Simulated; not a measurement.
## A plane-wave run on Sr$_{2}$Cu$_{6}$P$_{5}$

The input, for the program (plane waves, PAW):

```yaml
crystal:
  lattice:
    - [0.034807, 4.094172, 0.037564]
    - [4.132173, 0.034807, 0.022349]
    - [2.016573, 1.952013, -11.866755]
  atoms:
    - { symbol: Sr, position: [0.310003, 0.372578, 0.303441] }
    - { symbol: Cu, position: [0.630439, 0.647261, 0.710945] }
    - { symbol: Cu, position: [0.052177, 0.562094, 0.887203] }
    - { symbol: Sr, position: [0.546749, 0.061594, 0.887932] }
    - { symbol: Cu, position: [0.960344, 0.430269, 0.103853] }
    - { symbol: Cu, position: [0.457919, 0.942136, 0.11005] }
    - { symbol: Cu, position: [0.753832, 0.242304, 0.494233] }
    - { symbol: Cu, position: [0.258498, 0.740913, 0.506042] }
    - { symbol: P, position: [0.497406, 0.510458, 0.006287] }
    - { symbol: P, position: [0.091164, 0.119583, 0.788314] }
    - { symbol: P, position: [0.910626, 0.890216, 0.210949] }
    - { symbol: P, position: [0.189273, 0.185658, 0.611724] }
    - { symbol: P, position: [0.812262, 0.803582, 0.399102] }
kpoints:
  mp_grid: { grid: [5, 5, 2], shift: [0.0, 0.5, 0.5] }
magnetization:
  spin_polarized: false
scf:
  occupations: { method: fermi_dirac, width: 0.0864 }
  lower_state_search: "off"
  max_iter: 200
hamiltonian:
  pseudopotentials: { kind: paw }
  xc: revpbe
basis:
  ecutwfc: 420
  fft_grid_basis: typed
output:
  forces: true
  stress: true
  eigenvalues: true
  bader: true
  populations: true
  elf: true
  write_potential: true
  volumetric_format: npy
  dos:
    e_range: [-12, 8]
    de: 0.05
    projected: { site_lists: { Cu: [Cu], P: [P], Sr: [Sr] } }
checkpoint:
  read: saved_state
```

The saved state is an earlier solution for the same cell, perhaps on another mesh. 

Parts of the output:

```
Pseudopotentials: kind: paw
Pseudopotential: Sr, paw, valence charge 10, recommended cutoff 420 eV (normal), Sr.paw
Pseudopotential: Cu, paw, valence charge 19, recommended cutoff 420 eV (normal), Cu.paw
Pseudopotential: P, paw, valence charge 5, recommended cutoff 420 eV (normal), P.paw
Functional definition: revPBE
  exchange = pbe_x(kappa = kappa, mu = beta*pi^2/3)
  correlation = pbe_c(beta = beta)
Crystal: 13 atoms, lattice volume = 201.229 Å³
Basis set: ecut = 420 eV, 3937 PW (Γ), exchange–correlation on 60×60×180 points (8 copies of the dense FFT grid, shifted against one another)
Bands: 96, of which v1, the nominal top of the filled ones, is band 80 counted from 1 (79 counted from 0)
Symmetry: 1 space group operations
Space group: P1 (ITA 1), of the structure as read, at distance tolerance 5.9e-5 Å
k-points: 25 of 50 (time reversal used)
Initial density: read from a saved state, or passed on in memory by an earlier SCF of this step, an earlier step, the calling program or the single point that the run made first
Functional: x = revpbe(κ = 1.245, μ = 0.2195), c = pbe(β = 0.0667)
SCF iter   1: F=—  Δρ=1.01e-3  dr2=3.93e-3
SCF iter   2: F=—  Δρ=5.29e-4  dr2=1.61e-3
SCF iter   3: F=—  Δρ=4.44e-4  dr2=6.41e-4
SCF iter   4: F=—  Δρ=1.09e-4  dr2=6.12e-5
SCF iter   5: F=—  Δρ=5.57e-5  dr2=1.02e-5
SCF iter   6: F=—  Δρ=3.61e-5  dr2=4.03e-6
SCF iter   7: F=—  Δρ=1.04e-5  dr2=8.22e-7
SCF iter   8: F=-50659.7758 eV  Δρ=3.75e-6  dr2=6.21e-8
Free energy (F): -50659.7758 eV
Harris-Foulkes:  -50659.7758 eV  (|F-HF|=4.57e-8)
Internal energy: -50659.6668 eV  (E = F + TS)
E sigma→0 (E₀):  -50659.7213 eV
Entropy (-TS):   -0.1090 eV (-8.385 meV/atom)
Fermi energy:    12.7732 eV
--- Per-component energies (eV) ---
  E_band       = -2572.7708
  E_kinetic    = 2674.9554
  E_local      = -33483.7568  (includes V_loc(G=0)·N_el)
  E_nonlocal   = 2931.9098
  E_hartree    = 14750.5244
  E_xc         = -1202.7162
  E_vxc        = -1334.7794  (∫ρ·V_xc dr)
  E_paw        = -18276.2372  (= ΣΔE_a)
  E_vpaw       = -2862.1686  (= ΣTr[D̂ρ^β])
  E_aug_tail   = 0.0018  (compensation charges beyond the density's cutoff)
  E_ewald      = -18053.9552
  E_core_change = -0.3928  (= ΣΔE_core)
  E_smearing   = -0.1090  (= −TS)
--- Forces (eV/Å), atoms counted from 1 ---
  atom   1  Sr    -0.7782     1.3703     0.1378
  atom   2  Cu    -0.0492    -0.0431     0.6988
  atom   3  Cu     0.2007    -0.0982     0.6091
  atom   4  Sr     0.1623     0.1207    -0.9397
  atom   5  Cu    -0.0446    -0.3639     0.0364
  atom   6  Cu     0.3664     0.0792    -1.0644
  atom   7  Cu     0.2679    -0.2558    -1.0616
  atom   8  Cu     0.0177     0.1392    -0.7534
  atom   9  P     -0.4663     0.0920    -2.7960
  atom  10  P      0.0823    -0.2658     3.7931
  atom  11  P      0.2156    -0.5721     0.0495
  atom  12  P      0.0425     0.2843     1.5997
  atom  13  P     -0.0172    -0.4868    -0.3091
--- Stress (GPa, compression-positive) ---
       12.3038      -0.6993      -0.5495
       -0.6993      18.1091      -0.4933
       -0.5495      -0.4933      19.1701
  P = ⅓ Tr σ = 16.5277 GPa (165.277 kbar)
--- Löwdin populations: 13 sites ---
  site symbol       q [e]
     0     Sr      8.4042
     1     Cu     18.6928
     2     Cu     18.5136
     3     Sr      8.3246
     4     Cu     18.4381
     5     Cu     18.4696
     6     Cu     18.4697
     7     Cu     18.4465
     8      P      6.1607
     9      P      5.7235
    10      P      5.8336
    11      P      5.5776
    12      P      5.7848
  spilling = 0.0136 (of n_electrons = 159.0000)
--- Bader charges: 13 sites ---
  site symbol  charge [e]  shift [e]
     0     Sr      1.3130     0.0000
     1     Cu      0.2459     0.0000
     2     Cu      0.1351     0.0040
     3     Sr      0.9877     0.0010
     4     Cu      0.2448     0.0049
     5     Cu      0.1691     0.0040
     6     Cu      0.1867     0.0041
     7     Cu      0.2204     0.0042
     8      P     -0.8911     0.0073
     9      P     -0.6113     0.0013
    10      P     -0.7601     0.0040
    11      P     -0.5193     0.0051
    12      P     -0.7208     0.0044
```

Origin: a cell with a point defect, so it need not be a known compound. Caveats: the k mesh is coarse if the cell is a metal; atoms or cell far from equilibrium; forces of this functional can be a tenth off on these datasets.

Timing: the run behind this (13 atoms in its input) took 4.2 min of wall time on 2 threads (processor not recorded). The program was a development build.
